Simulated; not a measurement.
SrMnO₃, settings compared

Input:

```yaml
crystal:
  lattice:
    - [3.80368031, 0.0, 0.0]
    - [0.0, 3.80368031, 0.0]
    - [0.0, 0.0, 3.80368031]
  atoms:
    - { symbol: Mn, position: [0.0, 0.0, 0.0], spin: 2.6 }
    - { symbol: O, position: [0.5, 0.0, 0.0] }
    - { symbol: O, position: [0.0, 0.5, 0.0] }
    - { symbol: O, position: [0.0, 0.0, 0.5] }
    - { symbol: Sr, position: [0.5, 0.5, 0.5] }
kpoints:
  mp_grid: { grid: [5, 5, 5], shift: [0, 0, 0] }
magnetization:
  spin_polarized: true
scf:
  occupations: { method: fermi_dirac, width: 0.054 }
hamiltonian:
  pseudopotentials: { kind: paw }
  xc: pbe
  hubbard:
    projectors: all-electron-ortho-atomic
    sites: [{ species: Mn, l: d, u_eff: 2.53 }]
basis:
  ecutwfc: 420
output:
  forces: true
  stress: true
  eigenvalues: true
```

Launch command:

```bash
dft run input.yaml --threads 1 --pin off --max-ram 2560MiB --backend cpu --events-out ev --progress --plain --runs-dir out
```

Origin of the cell: a known structure type with other elements, at an estimated volume, so it need not be a known compound.

Output of this run (shortened):

```
Mn: projections on atomic orbitals take those of the free atom [Ne] 3s2 3p6 3d5 4s2, of charge +0.00 (hamiltonian.pseudopotentials.projection_atoms); the dataset's partial waves leave at most […]
O: projections on atomic orbitals take those of the free atom [He] 2s2 2p4, of charge +0.00 (hamiltonian.pseudopotentials.projection_atoms); the dataset's partial waves leave at most 1.9e-8 o […]
Sr: projections on atomic orbitals take those of the free atom [Ar 3d10] 4s2 4p6 5s2, of charge +0.00 (hamiltonian.pseudopotentials.projection_atoms); the dataset's partial waves leave at mos […]
Pseudopotentials: kind: paw
Pseudopotential: Mn, paw, valence charge 15, recommended cutoff 420 eV (normal), Mn.paw
Pseudopotential: O, paw, valence charge 6, recommended cutoff 420 eV (normal), O.paw
Pseudopotential: Sr, paw, valence charge 10, recommended cutoff 420 eV (normal), Sr.paw
Functional definition: PBE
  exchange = pbe_x(kappa = kappa, mu = beta*pi^2/3)
  correlation = pbe_c(beta = beta)
Crystal: 5 atoms, lattice volume = 55.032 Å³
Basis set: ecut = 420 eV, 1045 PW (Γ), exchange–correlation on 54×54×54 points (8 copies of the dense FFT grid, shifted against one another)
[… 12 lines left out …]
Initial density: superposition of atomic densities (chi_scale 0.1, normalization cell, long waves kept (reshape's long-wave potential 0.00 eV rms))
Starting moments: Σ|m| = 2.6 μB on 1 of 5 sites
Functional: x = pbe(κ = 0.804, μ = 0.219515), c = pbe(β = 0.066725)
SCF iter   1: F=—  HF=-9147.221667 eV  Δρ=9.99e-2  dr2=8.49e0  dr2_m=9.46e-1  M=3.431 μB ∫|m|=3.591 μB
SCF iter   2: F=—  HF=-9146.847066 eV  Δρ=4.07e-2  dr2=2.40e0  dr2_m=9.21e-2  M=3.000 μB ∫|m|=3.305 μB  defer=26
SCF iter   3: F=—  HF=-9146.994237 eV  Δρ=2.26e-2  dr2=7.43e-1  dr2_m=3.69e-2  M=3.028 μB ∫|m|=3.348 μB  defer=26
SCF iter   4: F=—  HF=-9147.285020 eV  Δρ=4.49e-2  dr2=2.27e0  dr2_m=1.28e-1  M=3.530 μB ∫|m|=3.742 μB  defer=26
SCF iter   5: F=—  HF=-9147.144827 eV  Δρ=9.74e-3  dr2=7.53e-2  dr2_m=2.66e-2  M=3.194 μB ∫|m|=3.468 μB  defer=31
[… 6 lines left out …]
SCF iter  12: F=—  HF=-9147.287977 eV  Δρ=5.31e-5  dr2=3.17e-6  dr2_m=7.38e-8  M=3.219 μB ∫|m|=3.419 μB  defer=35
SCF iter  13: F=-9147.287977 eV  HF=-9147.287977 eV  Δρ=1.05e-5  dr2=6.98e-8  dr2_m=1.26e-8  M=3.219 μB ∫|m|=3.419 μB
SCF iter  14: F=-9147.287977 eV  HF=-9147.287977 eV  Δρ=4.18e-6  dr2=2.79e-8  dr2_m=6.24e-10  M=3.219 μB ∫|m|=3.419 μB
SCF iter  15: F=-9147.287977 eV  HF=-9147.287977 eV  Δρ=1.89e-5  dr2=6.63e-7  dr2_m=3.14e-9  M=3.219 μB ∫|m|=3.419 μB  κ⁻¹=1.0e0(r=1)
SCF iter  16: F=-9147.287977 eV  HF=-9147.287977 eV  Δρ=1.09e-6  dr2=1.50e-9  dr2_m=2.50e-11  M=3.219 μB ∫|m|=3.419 μB
SCF 1 converged in 16 iterations: F = -9147.287977 eV  dr2 = 1.50e-9
SCF converged after 16 iterations
an eigenvalue changed by more than its tolerance at an iteration that met the thresholds in force, so the SCF went on 2 times, its first undamped step at iteration 14: the last check found none over its tolerance
Magnetization: 3.2188 μB (23.1094 up, 19.8906 down)
Absolute magnetization: 3.4374 μB (∫|ρ↑−ρ↓|, with the PAW one-centre terms)
Spin contamination: 0.0627 ħ² per cell (⟨S²⟩ above its minimum at these occupations)
Per-site moments (μB) at R_I (Å): [(2.577909, 0.784509), (0.068391, 0.784509), (0.068391, 0.784509), (0.068391, 0.784509), (0.007831, 1.109463)]
Free energy (F): -9147.287977 eV
Harris-Foulkes:  -9147.287977 eV  (|F-HF|=1.04e-9)
Internal energy: -9147.275178 eV  (E = F + TS)
E sigma→0 (E₀):  -9147.281577 eV
Entropy (-TS):   -0.012799 eV (-2.560 meV/atom)
Fermi energy:    10.812138 eV
--- Per-component energies (eV) ---
  E_band       = -297.327838
  E_kinetic    = 1075.493811
  E_local      = -3715.453553  (includes V_loc(G=0)·N_el)
  E_nonlocal   = 583.998764
  E_hartree    = 1395.924371
  E_xc         = -510.979877
  E_vxc        = -593.633400  (∫ρ·V_xc dr)
  E_hubbard    = 1.708718  (on-site DFT+U / exact-exchange correction)
  E_vhub       = -3.012415  (the Hubbard potential's part of the band-sum identity)
  E_paw        = -4463.949419  (= ΣΔE_a)
  E_vpaw       = -436.577426  (= ΣTr[D̂ρ^β])
  E_aug_tail   = 0.007438  (compensation charges beyond the density's cutoff)
  E_ewald      = -3514.025430
[… 5 lines left out …]
  atom   2  O      0.000000    -0.000000     0.000000
  atom   3  O      0.000000    -0.000000     0.000000
  atom   4  O      0.000000     0.000000    -0.000000
  atom   5  Sr    -0.000000     0.000000    -0.000000
  max |Σ_I F_I| component: 0.0 eV/Å
--- Stress (GPa, compression-positive) ---
        6.720203       0.000000       0.000000
        0.000000       6.720203       0.000000
        0.000000       0.000000       6.720203
  P = ⅓ Tr σ = 6.7202 GPa (67.202 kbar)
Occupation matrices written to <dir>
```

The same input was run again with these changes:

1. `scf.algorithm` default → direct_min; `crystal.symmetry` default → { detect: false }
2. `scf.occupations.method` fermi_dirac → methfessel_paxton; `scf.occupations.width` 0.054 → 0.05; `accuracy` default → medium; `scf.convergence.dr2_threshold` default → 1.0e-05
3. `hamiltonian.pseudopotentials` { kind: paw } → { kind: paw, source: jth }
4. `hamiltonian.xc` pbe → pbesol

| run | end | SCF iterations | P (GPa) | max force component (eV/Å) | moment (μB) | ΔE(σ→0) (meV/atom) |
| --- | --- | --- | --- | --- | --- | --- |
| base | converged | 16 | 6.72 | 0.000 | 3.22 | 0 |
| 1 | converged | 15 | 6.72 | 0.000 | 3.22 | 0.00 |
| 2 | converged | 15 | 6.71 | 0.000 | 3.22 | 0.36 |
| 3 | converged | 13 | 7.04 | 0.000 | 3.22 | – |
| 4 | converged | 18 | -0.75 | 0.000 | 3.22 | – |

Energies are compared only where functional, datasets, charge and starting cell are the same.

Caveats of the base run: one start, so the magnetic state may not be the lowest; the k mesh is coarse if the cell is a metal.

Run 2: the SCF threshold is loose for forces.
Run 3: the cutoff lies below the datasets' advice.

The base run ran for 4.6 s of wall time on 1 CPU thread(s) of a shared host, from the program's own first density.
